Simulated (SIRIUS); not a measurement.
# TiS (P6/mmm) in SIRIUS: reference runs

Aim: a first look at TiS with PBE, on the cell as given, and energy against volume gives the equilibrium volume and stiffness.

All numbers are computed with SIRIUS 7.12.0; they aren't measurements. Logs are shortened: lines on timing, memory, paths and dates and some standing lists are left out, and cuts for length are marked. The log counts tension as positive stress, the text compression.

### 1 The crystal as given

It takes space group P6/mmm (No. 191, hexagonal). The conventional cell has a = 3.339 Å, b = 3.339 Å, c = 4.499 Å, α = 90.00°, β = 90.00°, γ = 120.00°. Around Ti (site symmetry 6/mmm) lie 2 S at 2.25 Å. S (site symmetry 6/mmm) has 2 Ti at 2.25 Å as nearest neighbours.

The cell was built by a generator and needn't be a form met in nature.

### 2 Single point, PBE

Contents of sirius.json:

```json
{
  "control": {
    "processing_unit": "cpu",
    "std_evp_solver_name": "lapack",
    "gen_evp_solver_name": "lapack",
    "verbosity": 2,
    "print_forces": true,
    "ortho_rf": true,
    "use_second_variation": true,
    "rmt_max": 3.0,
    "num_bands_to_print": 22,
    "save_wf": true
  },
  "parameters": {
    "electronic_structure_method": "full_potential_lapwlo",
    "xc_functionals": ["XC_GGA_X_PBE", "XC_GGA_C_PBE"],
    "core_relativity": "dirac",
    "valence_relativity": "iora",
    "num_fv_states": 22,
    "smearing": "fermi_dirac",
    "smearing_width": 0.0018374661,
    "pw_cutoff": 22,
    "gk_cutoff": 4.21,
    "lmax_apw": 10,
    "lmax_rho": 8,
    "lmax_pot": 8,
    "num_mag_dims": 0,
    "auto_rmt": 0,
    "ngridk": [9, 9, 6],
    "shiftk": [0, 0, 0],
    "num_dft_iter": 80,
    "energy_tol": 1e-07,
    "density_tol": 1e-05,
    "use_symmetry": true
  },
  "settings": {"tol_ne": 1e-10},
  "iterative_solver": {"type": "exact"},
  "mixer": {"type": "anderson", "beta": 0.5, "max_history": 8},
  "unit_cell": {
    "lattice_vectors": [[6.3089640506, 0.0, 0.0], [-3.1544820253, 5.4637273496, 0.0], [0.0, 0.0, 8.5015565813]],
    "atom_types": ["S", "Ti"],
    "atom_files": {"S": "S.json", "Ti": "Ti.json"},
    "atoms": {"S": [[0.0, 0.0, 0.0]], "Ti": [[0.0, 0.0, 0.5]]}
  }
}
```

Contents of S.json:

```json
{
  "name": "sulphur",
  "symbol": "S",
  "number": 16,
  "mass": 32.065,
  "rmin": 1e-06,
  "rmt": 2.0,
  "nrmt": 800,
  "rinf": 13.52,
  "core": "1s",
  "valence": [
    {"basis": [{"enu": -0.01, "dme": 0, "n": 0, "auto": 0}, {"enu": -0.01, "dme": 1, "n": 0, "auto": 0}]},
    {"l": 0, "n": 1, "basis": [{"enu": -0.0466, "dme": 0, "n": 0, "auto": 0}]},
    {"l": 1, "n": 2, "basis": [{"enu": 0.09, "dme": 0, "n": 0, "auto": 0}]},
    {"l": 2, "n": 3, "basis": [{"enu": 0.09, "dme": 0, "n": 0, "auto": 0}]},
    {"l": 3, "n": 4, "basis": [{"enu": 0.09, "dme": 0, "n": 0, "auto": 0}]}
  ],
  "lo": [
    {
      "l": 0,
      "basis": [{"enu": -0.0466, "dme": 0, "n": 0, "auto": 0}, {"enu": -0.0466, "dme": 1, "n": 0, "auto": 0}]
    },
    {
      "l": 0,
      "basis": [{"enu": -0.0466, "dme": 1, "n": 0, "auto": 0}, {"enu": -0.0466, "dme": 2, "n": 0, "auto": 0}]
    },
    {
      "l": 0,
      "basis": [{"enu": -7.3863, "dme": 0, "n": 2, "auto": 1}, {"enu": -7.3863, "dme": 1, "n": 2, "auto": 1}]
    },
    {
      "l": 0,
      "basis": [{"enu": -0.0466, "dme": 0, "n": 0, "auto": 0}, {"enu": 2.9534, "dme": 0, "n": 0, "auto": 0}]
    },
    {"l": 1, "basis": [{"enu": 0.09, "dme": 0, "n": 0, "auto": 0}, {"enu": 0.09, "dme": 1, "n": 0, "auto": 0}]},
    {
      "l": 1,
      "basis": [{"enu": -5.3982, "dme": 0, "n": 2, "auto": 1}, {"enu": -5.3982, "dme": 1, "n": 2, "auto": 1}]
    },
    {
      "l": 1,
      "basis": [{"enu": -5.3982, "dme": 1, "n": 2, "auto": 1}, {"enu": 0.09, "dme": 0, "n": 0, "auto": 0}]
    },
    {"l": 1, "basis": [{"enu": 0.09, "dme": 0, "n": 0, "auto": 0}, {"enu": 4.69, "dme": 0, "n": 0, "auto": 0}]},
    {"l": 2, "basis": [{"enu": 0.09, "dme": 0, "n": 0, "auto": 0}, {"enu": 0.09, "dme": 1, "n": 0, "auto": 0}]},
    {"l": 2, "basis": [{"enu": 0.09, "dme": 1, "n": 0, "auto": 0}, {"enu": 0.09, "dme": 2, "n": 0, "auto": 0}]},
    {"l": 2, "basis": [{"enu": 0.09, "dme": 0, "n": 0, "auto": 0}, {"enu": 3.99, "dme": 0, "n": 0, "auto": 0}]},
    {"l": 3, "basis": [{"enu": 0.09, "dme": 0, "n": 0, "auto": 0}, {"enu": 0.09, "dme": 1, "n": 0, "auto": 0}]}
  ],
  "free_atom": [... radial grid and density of the free atom, the start of the SCF ...]
}
```

Contents of Ti.json:

```json
{
  "name": "titanium",
  "symbol": "Ti",
  "number": 22,
  "mass": 47.867,
  "rmin": 1e-06,
  "rmt": 2.09,
  "nrmt": 800,
  "rinf": 17.51,
  "core": "1s2s2p",
  "valence": [
    {"basis": [{"enu": -0.01, "dme": 0, "n": 0, "auto": 0}, {"enu": -0.01, "dme": 1, "n": 0, "auto": 0}]},
    {"l": 0, "n": 1, "basis": [{"enu": 0.09, "dme": 0, "n": 0, "auto": 0}]},
    {"l": 1, "n": 2, "basis": [{"enu": 0.09, "dme": 0, "n": 0, "auto": 0}]},
    {"l": 2, "n": 3, "basis": [{"enu": 0.09, "dme": 0, "n": 0, "auto": 0}]},
    {"l": 3, "n": 4, "basis": [{"enu": 0.09, "dme": 0, "n": 0, "auto": 0}]}
  ],
  "lo": [
    {"l": 0, "basis": [{"enu": 0.09, "dme": 0, "n": 0, "auto": 0}, {"enu": 0.09, "dme": 1, "n": 0, "auto": 0}]},
    {
      "l": 0,
      "basis": [{"enu": -2.0303, "dme": 0, "n": 3, "auto": 1}, {"enu": -2.0303, "dme": 1, "n": 3, "auto": 1}]
    },
    {
      "l": 0,
      "basis": [{"enu": -2.0303, "dme": 1, "n": 3, "auto": 1}, {"enu": 0.09, "dme": 0, "n": 0, "auto": 0}]
    },
    {"l": 0, "basis": [{"enu": 0.09, "dme": 0, "n": 0, "auto": 0}, {"enu": 3.7529, "dme": 0, "n": 0, "auto": 0}]},
    {"l": 1, "basis": [{"enu": 0.09, "dme": 0, "n": 0, "auto": 0}, {"enu": 0.09, "dme": 1, "n": 0, "auto": 0}]},
    {
      "l": 1,
      "basis": [{"enu": -1.1703, "dme": 0, "n": 3, "auto": 1}, {"enu": -1.1703, "dme": 1, "n": 3, "auto": 1}]
    },
    {
      "l": 1,
      "basis": [{"enu": -1.1703, "dme": 1, "n": 3, "auto": 1}, {"enu": 0.09, "dme": 0, "n": 0, "auto": 0}]
    },
    {"l": 1, "basis": [{"enu": 0.09, "dme": 0, "n": 0, "auto": 0}, {"enu": 4.3024, "dme": 0, "n": 0, "auto": 0}]},
    {"l": 2, "basis": [{"enu": 0.09, "dme": 0, "n": 0, "auto": 0}, {"enu": 0.09, "dme": 1, "n": 0, "auto": 0}]},
    {"l": 2, "basis": [{"enu": 0.09, "dme": 1, "n": 0, "auto": 0}, {"enu": 0.09, "dme": 2, "n": 0, "auto": 0}]},
    {"l": 2, "basis": [{"enu": 0.09, "dme": 0, "n": 0, "auto": 0}, {"enu": 3.6613, "dme": 0, "n": 0, "auto": 0}]},
    {"l": 3, "basis": [{"enu": 0.09, "dme": 0, "n": 0, "auto": 0}, {"enu": 0.09, "dme": 1, "n": 0, "auto": 0}]},
    {"l": 3, "basis": [{"enu": 0.09, "dme": 0, "n": 0, "auto": 0}, {"enu": 4.0734, "dme": 0, "n": 0, "auto": 0}]}
  ],
  "free_atom": [... radial grid and density of the free atom, the start of the SCF ...]
}
```

Contents of sirius_start.json:

```json
{
  "control": {
    "processing_unit": "cpu",
    "std_evp_solver_name": "lapack",
    "gen_evp_solver_name": "lapack",
    "verbosity": 1,
    "print_forces": false,
    "ortho_rf": true,
    "use_second_variation": true,
    "rmt_max": 3.0,
    "num_bands_to_print": 22,
    "save_wf": false
  },
  "parameters": {
    "electronic_structure_method": "full_potential_lapwlo",
    "xc_functionals": ["XC_LDA_X", "XC_LDA_C_PW"],
    "core_relativity": "dirac",
    "valence_relativity": "iora",
    "num_fv_states": 22,
    "smearing": "fermi_dirac",
    "smearing_width": 0.0055123983,
    "pw_cutoff": 22,
    "gk_cutoff": 3.37,
    "lmax_apw": 10,
    "lmax_rho": 8,
    "lmax_pot": 8,
    "num_mag_dims": 0,
    "auto_rmt": 0,
    "ngridk": [4, 4, 2],
    "shiftk": [0, 0, 0],
    "num_dft_iter": 30,
    "energy_tol": 0.01,
    "density_tol": 0.05,
    "use_symmetry": true
  },
  "settings": {"tol_ne": 1e-10},
  "iterative_solver": {"type": "exact"},
  "mixer": {"type": "anderson", "beta": 0.5, "max_history": 8},
  "unit_cell": {
    "lattice_vectors": [[6.3089640506, 0.0, 0.0], [-3.1544820253, 5.4637273496, 0.0], [0.0, 0.0, 8.5015565813]],
    "atom_types": ["S", "Ti"],
    "atom_files": {"S": "S.json", "Ti": "Ti.json"},
    "atoms": {"S": [[0.0, 0.0, 0.0]], "Ti": [[0.0, 0.0, 0.5]]}
  }
}
```

Potentials or basis: all-electron FP-LAPW, apw+lo standard.

On the command line:

```sh
> OMP_NUM_THREADS=1 sirius.scf --input=sirius_start.json --output=start.json
> OMP_NUM_THREADS=1 sirius.scf --input=sirius.json --output=output.json --task=1
```

Log:

```text
[info] SIRIUS version : 7.12.0
[info] number of MPI ranks           : 1
[info] MPI grid                      : 1 1
[info] maximum number of OMP threads : 1
[fft] FFT context for density and potential
[fft] =====================================
[fft]   plane wave cutoff                     : 22
[fft]   grid size                             : 48 48 64   total : 147456
[fft]   grid limits                           : -23 24   -23 24   -31 32
[fft]   number of G-vectors within the cutoff : 52679
[fft]   number of G-shells                    : 7120
[fft] FFT context for coarse grid
[fft] =====================================
[fft]   plane wave cutoff                     : 8.42
[fft]   grid size                             : 20 20 25   total : 10000
[fft]   grid limits                           : -9 10   -9 10   -12 12
[fft]   number of G-vectors within the cutoff : 2969
[fft]   number of G-shells                    : 455
[unit cell] lattice vectors
[unit cell]   a1 :       6.3089640506      0.0000000000      0.0000000000
[unit cell]   a2 :      -3.1544820253      5.4637273496      0.0000000000
[unit cell]   a3 :       0.0000000000      0.0000000000      8.5015565813
[unit cell] reciprocal lattice vectors
[unit cell]   b1 :       0.9959139499      0.5749907440     -0.0000000000
[unit cell]   b2 :       0.0000000000      1.1499814879      0.0000000000
[unit cell]   b3 :       0.0000000000     -0.0000000000      0.7390629289
[unit cell] unit cell volume :       293.05256124 [a.u.^3]
[unit cell] 1/sqrt(omega)    :         0.05841538
[unit cell] MT volume        :        71.75116553 (24.48%)
[unit cell] IT volume        :       221.30139571 (75.52%)
[unit cell] number of atom types : 2
[unit cell] type id : 0 symbol :  S mt_radius :   2.000000 num_atoms : 1
[unit cell] type id : 1 symbol : Ti mt_radius :   2.090000 num_atoms : 1
[unit cell] total number of atoms : 2
[unit cell] number of symmetry classes : 2
[unit cell] atom id  type id  class id             position                      vector_field
[unit cell] ------------------------------------------------------------------------------------------
[unit cell]      0        0        0      0.00000   0.00000   0.00000      0.00000   0.00000   0.00000
[unit cell]      1        1        1      0.00000   0.00000   0.50000      0.00000   0.00000   0.00000
[unit cell] atom id         position (Cartesian, a.u.)
[... 418 lines left out ...]
[diagonalize] ik:   98   -7.341978   -5.313210   -5.313210   -5.311041   -1.928924   -1.061035   -1.057810   -1.052514   -0.233768    0.017636    0.024978    0.130514    0.146521    0.214656    0.248059    0.258501    0.292156    0.322548    0.437063    0.513940    0.561264    0.628017
[diagonalize] ik:   99   -7.341978   -5.313210   -5.313210   -5.311041   -1.928895   -1.061006   -1.058165   -1.052478   -0.230701    0.020168    0.025239    0.115279    0.151305    0.206953    0.258805    0.270505    0.286005    0.310392    0.463289    0.465459    0.594103    0.636420
[generate_core_charge_density] atom class : 0
[generate_core_charge_density]   n,l,k : 1 0 1  energy :         -87.97818522
[generate_core_charge_density] atom class : 1
[generate_core_charge_density]   n,l,k : 1 0 1  energy :        -178.54958037
[generate_core_charge_density]   n,l,k : 2 0 1  energy :         -19.36698057
[generate_core_charge_density]   n,l,k : 2 1 1  energy :         -16.10314627
[generate_core_charge_density]   n,l,k : 2 1 2  energy :         -15.89095154
[find] Total energy                   :   -1253.00295061 (Ha),   -2506.00590122 (Ry)
[find] iteration : 1, RMS (target) : 1.1744e-01 (1.0000e-05) , energy difference (target) : 1.2465e-02 (1.0000e-07)
[find] Total energy                   :   -1253.00563380 (Ha),   -2506.01126760 (Ry)
[find] iteration : 2, RMS (target) : 2.0365e-01 (1.0000e-05) , energy difference (target) : -2.6832e-03 (1.0000e-07)
[find] Total energy                   :   -1253.01474374 (Ha),   -2506.02948748 (Ry)
[... 22 lines left out ...]
[find] valence_eval_sum               :     -56.36703998
[find] core_eval_sum                  :    -667.33416815
[find] kinetic energy                 :    1262.66893338
[find] enuc                           :   -1498.59172098
[find] <rho|V^{XC}>                   :     -87.73580317
[find] <rho|E^{XC}>                   :     -67.77644228
[find] <mag|B^{XC}>                   :       0.00000000
[find] <rho|V^{H}>                    :   -1898.63433836
[find] smearing (-TS)                 :      -0.00094162
[find] SCF correction                 :       0.00000568
[find] Total energy                   :   -1253.01639338 (Ha),   -2506.03278675 (Ry)
[find] Free energy (E-TS)             :   -1253.01733500 (Ha),   -2506.03467000 (Ry)
[find] band gap (eV)                  :       0.00000000
[find] Efermi                         :       0.18607913
[find] iteration : 9, RMS (target) : 4.6426e-06 (1.0000e-05) , energy difference (target) : -1.5361e-08 (1.0000e-07)
[find] converged after 10 SCF iterations!
[find] Charges and magnetic moments
[find] --------------------------------------------------------------------------------
[find] atom      charge    core leakage
[find] --------------------------------------------------------------------------------
[find]    0   13.931633    0.000000e+00
[find]    1   19.678101    2.002331e-08
[find] total core leakage    : 2.00233089e-08
[find] interstitial charge   : 4.390266
[find] total charge          : 37.999999
[find] Energy
[find] --------------------------------------------------------------------------------
[find] valence_eval_sum               :     -56.36703998
[find] core_eval_sum                  :    -667.33416815
[find] kinetic energy                 :    1262.66893338
[find] enuc                           :   -1498.59172098
[find] <rho|V^{XC}>                   :     -87.73580317
[find] <rho|E^{XC}>                   :     -67.77644228
[find] <mag|B^{XC}>                   :       0.00000000
[find] <rho|V^{H}>                    :   -1898.63433836
[find] smearing (-TS)                 :      -0.00094162
[find] SCF correction                 :       0.00000568
[find] Total energy                   :   -1253.01639338 (Ha),   -2506.03278675 (Ry)
[find] Free energy (E-TS)             :   -1253.01733500 (Ha),   -2506.03467000 (Ry)
[find] band gap (eV)                  :       0.00000000
[find] Efermi                         :       0.18607913
[ground_state]
[ground_state] ==== total Forces in Ha/bohr =====
[ground_state] atom:    0, force:       0.0000000      0.0000000      0.0000000
[ground_state] atom:    1, force:       0.0000000      0.0000000      0.0000000
[ground_state] ==== contribution from density =====
[ground_state] atom:    0, force:       0.0000000      0.0000000      0.0000000
[ground_state] atom:    1, force:       0.0000000      0.0000000      0.0000000
[ground_state] ==== contribution from Hartree potential =====
[ground_state] atom:    0, force:       0.0000000      0.0000000      0.0000000
[ground_state] atom:    1, force:       0.0000000      0.0000000      0.0000000
[ground_state] ==== contribution from IBS =====
[ground_state] atom:    0, force:       0.0000000      0.0000000      0.0000000
[ground_state] atom:    1, force:       0.0000000      0.0000000      0.0000000
```

Run time: 1.9 min. Hardware: 1 thread of Intel Xeon 6975P-C (Granite Rapids), shared host; peak memory 0.81 GiB.

Results:

| Item | Value |
| --- | --- |
| Free energy | -34096.3387 eV |
| Band gap on the k mesh | none (metal or under the smearing width) |
| All electrons inside the program's atomic spheres | Ti 19.68; S 13.93 (radii S 2.0, Ti 2.09 bohr) |

Levels at points of the mesh, in eV from the Fermi level:
| k point | band 10 | band 11 | band 12 | band 13 | band 14 | band 15 | band 16 | band 17 |
| --- | --- | --- | --- | --- | --- | --- | --- | --- |
| (0.00, 0.00, 0.00) | -3.08 | -2.32 | 0.53 | 0.53 | 0.69 | 0.69 | 1.36 | 1.36 |
| (0.00, 0.00, 0.50) | -5.63 | -1.94 | -0.66 | -0.66 | 0.73 | 0.73 | 3.43 | 3.43 |

[end of part 1 of 4]
